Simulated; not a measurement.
BAs in the wurtzite structure, relaxed with r2SCAN: the symmetry is P6_3mc (No. 186, hexagonal); a = 3.365 Å, c = 5.575 Å in the conventional setting, 13.67 Å³ an atom. B has 4 As at 2.07–2.09 Å; As has 4 B at 2.07–2.09 Å. One-shot G0W0@PBE on a 6×6×2 mesh (contour deformation, no spin-orbit coupling), from a PBE gap of 1.135 eV over the mesh points (the G0W0 gap is indirect on the mesh); the number N of bands summed and the screening cutoff rise together. Spin-unpolarised throughout. Whether this structure exists isn't addressed.

```
  N  cutoff (eV)  1000/N  G0W0 gap (eV)
106           80   9.434          1.585
223          140   4.484          1.724
```

**Lay a straight line in 1000/N through these rows.** The slope is -0.0281 eV per unit of 1000/N and the intercept 1.850 eV.

**Predict the gap at N = 395 (210 eV).** 1.850 + (-0.0281) × 2.532 = 1.779 eV; the run gives 1.778 eV, -0.001 eV from the line.

**With that run's result added, what limit do the last two rows suggest?** Their slope is (1.778 − 1.724)/(2.532 − 4.484) = -0.0277, which meets 1/N = 0 at 1.85 eV, against 1.850 eV from the first line. The two lines nearly agree; the k mesh isn't extrapolated.

The runs are scalar-relativistic, without spin-orbit coupling.

Time and hardware: 3 timed runs behind this (inputs of 4 atoms) took 29 s to 7.2 min of wall time each, on 2 threads of Intel Xeon Platinum 8375C (Ice Lake). Launch command: `dft run input.yaml --threads 2 --pin off --max-ram 3686MiB --backend cpu --events-out ev --progress --plain --runs-dir out`. The hosts were shared with other jobs. The program was a development build.
